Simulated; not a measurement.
## CdIn$_{2}$Se$_{4}$ in the program, relaxation

Launch command:

```bash
dft run input.yaml --threads 2 --pin off --max-ram 2560MiB --backend cpu --events-out ev --progress --plain --runs-dir out
```

The input file (plane waves):

```yaml
crystal:
  lattice:
    - [0.0, 5.925317, 0.0]
    - [5.925317, 0.0, 0.0]
    - [2.962658, 2.962658, -5.924359]
  atoms:
    - { symbol: In, position: [0.75, 0.25, 0.5] }
    - { symbol: Cd, position: [0.0, 0.0, 0.0] }
    - { symbol: Se, position: [0.365, 0.405, 0.73] }
    - { symbol: Se, position: [0.595, 0.095, 0.27] }
    - { symbol: Se, position: [0.905, 0.865, 0.73] }
    - { symbol: Se, position: [0.135, 0.635, 0.27] }
    - { symbol: In, position: [0.5, 0.5, 0.0] }
  symmetry: { tolerance: 0.0003 }
kpoints:
  mp_grid: { grid: [5, 5, 5], shift: [0, 0, 0] }
magnetization:
  spin_polarized: false
scf:
  occupations: { method: fermi_dirac }
  lower_state_search: "off"
hamiltonian:
  pseudopotentials: { kind: paw }
  xc: r2scan
basis:
  ecutwfc: 500
  fft_grid_basis: typed
relax:
  max_steps: 40
output:
  forces: true
  stress: true
  eigenvalues: true
  bader: true
  populations: true
  elf: true
  write_potential: true
  volumetric_format: npy
  dos:
    e_range: [-12, 8]
    de: 0.05
    projected: { site_lists: { Cd: [Cd], In: [In], Se: [Se] } }
  write_density: true
checkpoint:
  read: saved_state
```

Origin of the cell: a known structure type with other elements, at an estimated volume, so it need not be a known compound.

The smearing width isn't typed, so it takes its default of 0.1 eV.

The saved state is a converged single point of the same cell.

Steps:

```json
{"step": "1", "ΔF (meV/atom)": "0.0", "max force component (eV/Å)": "0.357", "SCF iterations": "6", "step was": "accepted"}
{"step": "2", "ΔF (meV/atom)": "0.2", "max force component (eV/Å)": "0.370", "SCF iterations": "5", "step was": "rejected"}
{"step": "3", "ΔF (meV/atom)": "-5.0", "max force component (eV/Å)": "0.010", "SCF iterations": "7", "step was": "accepted"}
```

Step 1, with forces in eV/Å:

```xyz
7
Lattice="0.000 5.925 0.000 5.925 0.000 0.000 2.963 2.963 -5.924" Properties=species:S:1:pos:R:3:forces:R:3 pbc="T T T" step=1
In    2.963    5.925   -2.962    0.000    0.000    0.000
Cd    0.000    0.000    0.000    0.000    0.000    0.000
Se    4.562    4.325   -4.325    0.094    0.357    0.052
Se    1.363    4.325   -1.600    0.357   -0.094   -0.052
Se    7.288    7.525   -4.325   -0.094   -0.357    0.052
Se    4.562    1.600   -1.600   -0.357    0.094   -0.052
In    2.963    2.963    0.000    0.000    0.000    0.000
```

Step 3, with forces in eV/Å:

```xyz
7
Lattice="0.000 5.925 0.000 5.925 0.000 0.000 2.963 2.963 -5.924" Properties=species:S:1:pos:R:3:forces:R:3 pbc="T T T" step=3
In    2.963    5.925   -2.962    0.000    0.000    0.000
Cd    0.000    0.000    0.000    0.000    0.000    0.000
Se    4.566    4.373   -4.326    0.004    0.009    0.010
Se    1.410    4.322   -1.598    0.009   -0.004   -0.010
Se    7.285    7.478   -4.326   -0.004   -0.009    0.010
Se    4.515    1.603   -1.598   -0.009    0.004   -0.010
In    2.963    2.963    0.000    0.000    0.000    0.000
```

```yaml
Free_energy_lowered_by: 5.0 meV/atom
Final_pressure: -0.34 GPa
Relaxation_steps_listed: 3
Formation_energy_elements_under_the_same_functional_gases_as_molecules_uncorrected: -0.739 eV/atom
Gap_on_the_mesh: 1.43 eV
```

Caveats: the SCF threshold is looser than advised for a stress; the relaxation held the start's symmetry, so the end may be a saddle point.

It ran for 370 s of wall time on 2 CPU thread(s) of a shared host, from a saved density.
